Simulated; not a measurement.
**SiRu₂ and its competing phases**

All numbers below come from DFT PBE, scalar-relativistic, plane waves, PAW. All cells share a 420 eV cutoff and Γ-centred k meshes spaced about 0.3 Å⁻¹ or finer (0.25 for metals, 2π included). No spin polarisation.

The zero of energy is the elements' standard structures at the same level; no fitted shifts are applied.

All energies are static (0 K, no zero-point motion).

The competitors are the elements and 5 reference phases of this chemical system (from databases or known types: Si2Ru, Si3Ru2, Si3Ru5, SiRu, SiRu2), relaxed at the same level; other known phases may be missing.

The candidate was reached from: a cell proposed by chemical analogy.

```cif
data_structure
_symmetry_space_group_name_H-M 'P 1'
_symmetry_Int_Tables_number 1
_cell_length_a 5.3033
_cell_length_b 4.0299
_cell_length_c 7.4434
_cell_angle_alpha 90.000
_cell_angle_beta 90.000
_cell_angle_gamma 90.000
_cell_volume 159.08
loop_
_atom_site_label
_atom_site_type_symbol
_atom_site_fract_x
_atom_site_fract_y
_atom_site_fract_z
_atom_site_occupancy
Si1 Si 0.70067 0.25000 0.59834 1
Si2 Si 0.79933 0.75000 0.09834 1
Si3 Si 0.20067 0.25000 0.90166 1
Si4 Si 0.29933 0.75000 0.40166 1
Ru1 Ru 0.66660 0.25000 0.93493 1
Ru2 Ru 0.83340 0.75000 0.43493 1
Ru3 Ru 0.48593 0.75000 0.71198 1
Ru4 Ru 0.01407 0.25000 0.21198 1
Ru5 Ru 0.16660 0.25000 0.56507 1
Ru6 Ru 0.33340 0.75000 0.06507 1
Ru7 Ru 0.98593 0.75000 0.78802 1
Ru8 Ru 0.51407 0.25000 0.28802 1
```

Task: Is it stable, and against what?

Result: Not stable. Its formation energy is -0.386 eV/atom. The lowest competing mixture at this composition is this:

| phase | space group | source | share of atoms | ΔE_f (eV/atom) |
| --- | --- | --- | --- | --- |
| Ru | - | element | 0.3333 | 0.000 |
| SiRu | P2_13 (No. 198) | Materials Project | 0.6667 | -0.633 |

The mixture lies at -0.422 eV/atom, and the candidate lies 36 meV/atom above it. The same end was reached from a Materials Project cell. That margin is within the range where metastable phases are often made. Phonons aren't part of this comparison.
